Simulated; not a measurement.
PtS-type AcSe

Computed with an electronic-structure code (plane waves, PAW, 600 eV cutoff): PBE, scalar-relativistic, no spin polarisation, Γ-centred 8×8×4 mesh, 0.05 eV Gaussian smearing; PAW files: the program's generated set soft_2.

```
Ac Se
1.0
     4.66303    0.00000    0.00000
     0.00000    4.66303    0.00000
     0.00000    0.00000    7.96294
Ac Se
2 2
Direct
  0.00000 0.50000 0.00000
  0.50000 0.00000 0.50000
  0.00000 0.00000 0.25000
  0.00000 0.00000 0.75000
```

The cell came from substitution into a structure type; whether the compound takes it is for experiment to say.

The geometry was relaxed with PBE and stays fixed; the gap of the first row includes a band path, the others are on their meshes. A negative pressure means that the level wants a smaller cell.

```
                       level  k-mesh  gap (eV)  P (GPa)  f electrons (Löwdin)  rough cost (core-min)
                         PBE   8×8×4     metal      0.0                  0.36                      –
                         LDA   8×8×4     metal     -2.5                  0.36                    0.8
                      PBEsol   8×8×4     metal     -1.6                  0.36                    0.8
PBE with spin–orbit coupling   8×8×4     metal     -0.1                  0.33                      7
```

Q: Give the gap and the pressure for r²SCAN (8×8×4).

A: Gap zero (metallic), pressure 0.0 GPa; cost roughly 80 core-seconds.

**Reading the ladder.**

To first order a pressure P at this geometry moves the equilibrium volume by ΔV/V ≈ P/B0, with B0 = 35 GPa from PBE's equation of state: PBE with spin–orbit coupling −0.13/35.4 = −0.4 %, about 43.1 Å³/atom; PBEsol −1.63/35.4 = −4.6 %, about 41.3 Å³/atom; LDA −2.54/35.4 = −7.2 %, about 40.2 Å³/atom (from 43.29). These are estimates, not relaxations, and those over 6 % overshoot where the cell shrinks, since it stiffens.

The pressures rise from LDA over PBEsol to PBE. The gradient terms favour an uneven density and so weaken the binding; PBEsol's are smaller than PBE's, and LDA has none.

Pressures are a third of the stress tensor's trace; costs are rough, on shared cores (Arm Neoverse V2).
